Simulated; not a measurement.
Calculated 17O NMR of the central transition for H₁₃S₂N₃O₈

Cell: a diffraction structure from the COD whose atoms were relaxed with PBE, the cell held.

```cif
data_H13S2N3O8
_symmetry_space_group_name_H-M 'C2/c'
_symmetry_Int_Tables_number 15
_cell_length_a 15.4290
_cell_length_b 5.8610
_cell_length_c 10.1670
_cell_angle_alpha 90.000
_cell_angle_beta 101.830
_cell_angle_gamma 90.000
loop_
_atom_site_label
_atom_site_type_symbol
_atom_site_symmetry_multiplicity
_atom_site_Wyckoff_symbol
_atom_site_fract_x
_atom_site_fract_y
_atom_site_fract_z
H1 H 4 a 0.0000 0.0000 0.5000
H3 H 8 f 0.4596 0.1023 0.6792
H7 H 8 f 0.4591 0.3062 0.7935
H11 H 8 f 0.7569 0.8567 0.6511
H15 H 8 f 0.6545 0.8857 0.5637
H19 H 8 f 0.1847 0.1284 0.6349
H23 H 8 f 0.6718 0.8524 0.7335
S S 8 f 0.6147 0.6938 0.9551
N31 N 4 e 0.5000 0.2050 0.7500
N33 N 8 f 0.6920 0.8044 0.6466
O37 O 8 f 0.5135 0.6710 0.9400
O41 O 8 f 0.6549 0.6770 0.1004
O45 O 8 f 0.6301 0.9245 0.9009
O49 O 8 f 0.1455 0.0103 0.8765
```

One atom of each set is listed; the run and its k-mesh use a cell of 52 atoms with edges of 8.25, 8.25, 10.17 Å.

Level of theory: DFT, r2SCAN, plane waves and PAW, scalar-relativistic, 500 eV cutoff, Γ-centred 4×4×2 k-points, Fermi–Dirac smearing 0.02 eV.

17O has I = 5/2 and Q = -25.58 mb (Pyykkö 2018); at 21.1 T its Larmor frequency is ν₀ = 121.8 MHz. Only the quadrupole interaction is simulated: positions count from each site's isotropic chemical shift, and J coupling is left out, as are shift anisotropy and dipolar coupling, which fast spinning averages.

Problem. Give C_Q, η, the quadrupolar product P_Q = |C_Q|(1 + η²/3)^½, the second-order isotropic shift and the breadth of the pattern (fast magic-angle spinning) for each O site.

Solution. 

| site | first shell | C_Q (MHz) | η | P_Q (MHz) | δ_QIS (ppm) | breadth (kHz) |
| --- | --- | --- | --- | --- | --- | --- |
| O37 | 1 H at 1.21 Å, 1 S at 1.54 Å, angle 107° | -8.68 | 0.57 | 9.13 | -33.7 | 9.52 |
| O41 | 1 S at 1.48 Å; also 1 H at 1.86 Å | -8.38 | 0.07 | 8.38 | -28.4 | 7.58 |
| O45 | 1 S at 1.50 Å; also 3 H at 1.79–1.98 Å | -8.52 | 0.06 | 8.53 | -29.4 | 7.82 |
| O49 | 1 S at 1.48 Å; also 1 H at 1.83 Å | -8.54 | 0.05 | 8.54 | -29.5 | 7.80 |

δ_QIS = −(ν_Q²/30ν₀²)[I(I+1) − 3/4](1 + η²/3) × 10⁶ ppm with ν_Q = 3|C_Q|/[2I(2I−1)]; it falls as 1/B₀² in ppm, and the breadth as 1/B₀ in kHz.

At O41, O45 and O49 V_zz points along its bond to S (within 2°) in each case. At O37 V_zz points along the longer of its two bonds, to S (within 10°).

The largest force is 0.8 eV/Å, so the atoms aren't at the calculated equilibrium and relaxing them would move these values. The database positions were far from equilibrium, so the relaxed structure may not be the compound's real one.

Timing: the run behind this (52 atoms in its input) took 3.7 min on one thread of Arm Neoverse V1. Command: `dft run input.yaml --threads 1 --pin off --max-ram 3072MiB --backend cpu --events-out ev --progress --plain --runs-dir out`. The host was shared, so the time is rough. The program was a development build.
